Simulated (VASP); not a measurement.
Crystal: In3GaCu4Se8.

```
Ga In Cu Se
1.0
     2.85786    2.85848   -5.74772
     2.85786    2.85848    5.74772
     5.71787   -5.71911    0.00000
Ga In Cu Se
1 3 4 8
Direct
  0.50077 0.49923 0.00000
  0.99961 0.00039 0.50000
  0.00044 0.50030 0.24587
  0.49970 0.99956 0.75413
  0.99800 0.00200 0.00000
  0.50153 0.49847 0.50000
  0.99727 0.49710 0.75544
  0.50290 0.00273 0.24456
  0.12901 0.36319 0.98322
  0.60657 0.86110 0.48275
  0.63575 0.39665 0.74706
  0.14263 0.89323 0.23257
  0.63681 0.87099 0.01678
  0.13890 0.39343 0.51725
  0.60335 0.36425 0.25294
  0.10677 0.85737 0.76743
```

The cell was built by a generator and needn't be a form met in nature.

Base run:

* Program: VASP 6.6.1
* Functional: PBEsol
* Potentials or basis: VASP PAW PBE potentials, release 64 (Ga_d, In_d, Cu, Se)
* Cutoff: 520 eV
* k mesh: 6 × 6 × 4
* Occupations: gaussian, width 0.03 eV
* Spin: no spin polarisation

Its results: pressure 0.0 GPa; largest force 0.004 eV/Å.

Problem. The run is repeated on the same cell with these changes: functional from PBEsol to r2SCAN. What comes out?

Solution. Pressure 1.0 GPa; largest force 0.192 eV/Å.

Caveats: the PAW data sets were made with another functional, which shifts forces and pressure a little; the run has no spin polarisation (some runs).

Wall-clock times with 16 atoms in the input: PBEsol band structure, 11 min; r2SCAN band structure, 28 min. They ran on 8 MPI ranks of Intel Xeon Platinum 8488C (Sapphire Rapids). Launch command: `mpirun -np 8 vasp_std > vasp.out`. This isn't a like-for-like benchmark. The hosts were shared with other jobs, which can slow a run.
